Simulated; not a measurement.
Charge transition levels of O started at a second open point in monoclinic HfO2 (first site at 0.560, 0.270, 0.513 in fractions of the cell)

Supercell of 97 atoms (a = 10.192 Å, b = 10.353 Å, c = 10.541 Å, α = 90.00°, β = 99.61°, γ = 90.00°), the single k point (¼, ¼, ¼) without its symmetry partners, the program with PAW and plane waves, without spin–orbit coupling. Each charge state was relaxed with PBEsol; other functionals are single points on PBEsol atoms; where several starts ran, each row takes the lowest. The valence top and gap of the host come from its small cell on a dense mesh, with the band extrema sought between the mesh points, lined up by the mean potential. Energies hold the monopole and alignment terms (assumed dielectric constant 18) and put the Fermi level at the host's valence top.

PBEsol (host gap 3.97 eV):

```
charge  energy less that of q = +1 (eV)  moment (μB)  nearest atoms to the placed atom or the middle of the vacant sites (Å)
    +1                            0.000          1.0                        O 1.41, Hf 2.26, Hf 2.28, O 2.33, O 2.50, O 2.75
     0                            0.162  0 (no spin)                       O 1.48, Hf 2.18, Hf 2.26, O 2.49, Hf 2.50, O 2.59
    −1                            1.930          1.0                       O 2.03, Hf 2.13, Hf 2.17, Hf 2.43, O 2.49, O 2.51
    −2                            2.970  0 (no spin)                       Hf 2.07, Hf 2.11, Hf 2.16, O 2.34, O 2.40, O 2.53
```

Where do the PBEsol transition levels lie? A level (q/q′) is [E(q′) − E(q)]/(q − q′).

Among the charges computed, from the valence top: (+1/0) at 0.16 eV; (0/−2) at 1.40 eV. The state −1 is never the lowest among those computed.

With a host gap of 5.67 eV, estimate where HSE06 puts the levels of the charges +1, 0, −1, −2.

Among the charges computed, from the valence top: (+1/0) at 0.77 eV; (0/−2) at 2.43 eV. The state −1 is never the lowest among those computed.

HSE06 (host gap 5.67 eV):

| charge | energy less that of q = +1 (eV) | moment (μB) | nearest atoms to the placed atom or the middle of the vacant sites (Å) |
| --- | --- | --- | --- |
| +1 | 0.000 | 1.0 | O 1.41, Hf 2.26, Hf 2.28, O 2.33, O 2.50, O 2.75 |
| 0 | 0.775 | 0 (no spin) | O 1.48, Hf 2.18, Hf 2.26, O 2.49, Hf 2.50, O 2.59 |
| −1 | 3.638 | 1.0 | O 2.03, Hf 2.13, Hf 2.17, Hf 2.43, O 2.49, O 2.51 |
| −2 | 5.632 | 0 (no spin) | Hf 2.07, Hf 2.11, Hf 2.16, O 2.34, O 2.40, O 2.53 |

By HSE06 the formation energies against the elements at the valence top are 1.18 eV (q = +1), 1.96 eV (q = 0), 4.82 eV (q = −1), 6.81 eV (q = −2). Which of these states is stable with the Fermi level 4.25 eV above the valence top?

E(q) + q·E_F gives 5.43 eV (q = +1), 1.96 eV (q = 0), 0.57 eV (q = −1), -1.69 eV (q = −2), so q = −2 (charges beyond the list could lie lower).

A level within a few tenths of an eV of an edge may be shallow, or near the edge only because that functional's gap is too small. A cell of this size at one k point can't place a shallow carrier.

Semilocal functionals tend to spread a hole or an electron that a hybrid traps, and a hybrid on PBEsol atoms lacks the distortion that traps it.

Each state relaxed from few starts and may have missed a lower structure; the structure can change with the charge, also beyond the atoms listed.

The alignment term reaches 0.31 eV here, and the levels are uncertain by a good part of that.

The added oxygen behaves as a redox-active peroxide rather than as an isolated atom. In the neutral state it pairs with a lattice oxygen at 1.48 Å, a typical peroxide bond. Removing an electron shortens the pair to 1.41 Å, as expected when the hole sits at least partly in the filled π* shell. Added electrons must instead enter the σ* orbital: the contact stretches to 2.03 Å at −1, suggesting a weak three-electron bond, and at −2 the pair has separated into two oxide ions.

This bond breaking, together with the stronger Hf–O attraction and lattice relaxation around the new oxide ion, probably repays the second electron for its Coulomb repulsion. Hence the negative-U order in both functionals, with the (0/−2) level in the lower half of either gap. The defect can therefore act as a deep two-electron acceptor. That −1 is never lowest in equilibrium doesn't rule it out as a transient state during successive electron capture.

Run times: 14 of the runs behind this (inputs of 2 to 97 atoms) took 1.6 s to 25 min of wall time each (median 22 s), on one NVIDIA GB200 or GB300 GPU, with 8 threads of Arm Neoverse V2. For example: PBEsol single point (3 runs, 2 to 12 atoms), 1.6 to 7 s each on one NVIDIA GB300 GPU, with 8 threads; PBEsol relaxation (3 runs, 97 atoms), 8.9 to 24 s each on one NVIDIA GB200 or GB300 GPU, with 8 threads; HSE06 single point (7 runs, 2 to 97 atoms), 3.9 s to 25 min each on one NVIDIA GB200 or GB300 GPU, with 8 threads. Launch command of the longest: `dft run in.yaml --threads 8 --pin off --max-ram 76000MiB --runs-dir r --events-out ev --progress --plain --backend cuda --devices 0,`. This isn't a like-for-like benchmark. The machines were shared with other jobs. The program was a development build.
